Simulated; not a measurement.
All numbers below come from an electronic-structure code, DFT PBE, scalar-relativistic, plane waves, PAW. All cells share a 420 eV cutoff and Γ-centred k meshes spaced at most about 0.3 Å⁻¹ (about 0.25 or finer for metals, 2π included). No spin polarisation.

All energies are static (0 K, no zero-point motion).

Two relaxed structures of Ga₂PdS₂:

A.

```cif
data_structure
_symmetry_space_group_name_H-M 'P-3m1'
_symmetry_Int_Tables_number 164
_cell_length_a 3.5100
_cell_length_b 3.5100
_cell_length_c 9.8803
_cell_angle_alpha 90.000
_cell_angle_beta 90.000
_cell_angle_gamma 120.000
_cell_volume 105.42
loop_
_atom_site_label
_atom_site_type_symbol
_atom_site_symmetry_multiplicity
_atom_site_Wyckoff_symbol
_atom_site_fract_x
_atom_site_fract_y
_atom_site_fract_z
_atom_site_occupancy
Ga1 Ga 2 d 0.33333 0.66667 0.82407 1
Pd1 Pd 1 a 0.00000 0.00000 0.00000 1
S1 S 2 c 0.00000 0.00000 0.70054 1
```

B.

```cif
data_structure
_symmetry_space_group_name_H-M 'R-3m:H'
_symmetry_Int_Tables_number 166
_cell_length_a 3.4974
_cell_length_b 3.4974
_cell_length_c 29.4196
_cell_angle_alpha 90.000
_cell_angle_beta 90.000
_cell_angle_gamma 120.000
_cell_volume 311.64
loop_
_atom_site_label
_atom_site_type_symbol
_atom_site_symmetry_multiplicity
_atom_site_Wyckoff_symbol
_atom_site_fract_x
_atom_site_fract_y
_atom_site_fract_z
_atom_site_occupancy
Ga1 Ga 6 c 0.66667 0.33333 0.72771 1
Pd1 Pd 3 a 0.00000 0.00000 0.00000 1
S1 S 6 c 0.00000 0.00000 0.76839 1
```

**Question.** Which is lower in energy, and by how much?

**Answer.** A is lower, by 48 meV/atom. A has space group P-3m1 (No. 164), 21.1 Å³/atom and no gap on its mesh; B has space group R-3m (No. 166), 20.8 Å³/atom and no gap. Counting S atoms around Ga and Pd (those within 1.25 times the shortest such distance or 1.15 times the sum of covalent radii, 1.27 where that leaves under three; the shortest distance is added where it exceeds 1.18 times the sum of covalent radii), A has Ga 3, Pd 2 from 3.0 Å and B has Ga 3, Pd 6 from 3.6 Å. Both come from invented guesses.

Weakly bound directions are ill-defined at this level, which has no dispersion term (P-3m1, R-3m), and this can change margins and order among such cells. Cells relaxed within their symmetry can be saddle points.
